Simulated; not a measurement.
Level of theory: DFT PBE, scalar-relativistic, plane waves, PAW. Cutoff 420 eV, Γ-centred meshes of about 0.25 Å⁻¹ or finer for metals and 0.3 Å⁻¹ for insulators (2π included), Gaussian smearing. No spin polarisation.

Relaxed structures of CsLi₂GaN₂, with energies over the first row. Coordination counts N atoms around Cs, Ga and Li (those within 1.25 times the shortest such distance or 1.15 times the sum of covalent radii; a plus sign parts nearer from farther groups; the shortest distance is added where it is long for a bond).

```
#    form                              sites  V (Å³/atom)                   coordination  ΔE (meV/atom)
1  I4/mmm          Cs 2b; Li 4d; Ga 2a; N 4e         17.2  Cs 2+8, Li 4 from 2.4 Å, Ga 2              0
2    P3m1  Cs 1a; Li 1c, 1c; Ga 1b; N 1a, 1b         16.3             Cs 3, Li 3, Ga 1+3             15
3   P-3m1          Cs 1a; Li 2d; Ga 1b; N 2d         13.5  Cs 6, Li 3+1, Ga 6 from 2.3 Å            120
```

A further structure, relaxed alike:

```
Cs Li Ga N
1.0
     5.17186    0.00000    0.00000
    -2.58593    4.47896    0.00000
     0.00000    0.00000    7.52417
Cs Li Ga N
1 2 1 2
Direct
  0.00000 0.00000 0.00000
  0.33333 0.66667 0.32688
  0.33333 0.66667 0.67312
  0.00000 0.00000 0.50000
  0.33333 0.66667 0.92139
  0.33333 0.66667 0.07861
```

Question: Place it among the others.

Answer: It is the highest, 164 meV/atom above row 1, with space group P-6m2 (No. 187) and 29.0 Å³/atom. Counting N atoms around Cs, Ga and Li, this cell has Cs 6, Li 1, Ga 6+6 from 4.4 Å and row 1 has Cs 2+8, Li 4 from 2.4 Å, Ga 2. This cell holds N–N pairs (shortest 1.18 Å); in row 1 the shortest N–N distance is 3.52 Å. Cs is surrounded by 6 N at 3.04 Å, 2 Ga at 3.76 Å, 6 Li at 3.87 Å and 6 Cs at 5.17 Å; Li is surrounded by 1 N at 1.87 Å, 1 Li at 2.61 Å, 1 N at 3.05 Å, 3 Ga at 3.26 Å and 3 Cs at 3.87 Å; Ga has 6 Li at 3.26 Å and 2 Cs at 3.76 Å; around N lie 1 N at 1.18 Å, 1 Li at 1.87 Å, 3 Cs at 3.04 Å and 1 Li at 3.05 Å.

The k mesh leaves some 4 meV/atom of noise in the energy of each metallic cell. A magnetic state wasn't ruled out in cells without spin, among them P-6m2. Trial moments fell under 0.15 μB along the way in P3m1; another start might hold them. With atoms moved at random, row 1 (by 185 meV/atom) fell into a lower structure and row 2 came back. Row 3 and the further cell had no clear such test and can be saddle points.

Wall-clock times, where recorded: PBE single point (3 runs, 6 atoms), 5.2 to 8.4 s each on one thread; PBE cell relaxation (4 runs, 6 atoms), 12 to 43 s each on one thread; PBE phonon run, 3.5 min on 3 threads. They ran on AMD EPYC 9R45 (Zen 5). Launch command of the longest: `dft run input.yaml --threads 3 --pin off --max-ram 7680MiB --backend cpu --events-out ev --progress --plain --runs-dir out`. Each time covers all that its run computed. The hosts were shared, so the times are rough. The program was a development build.
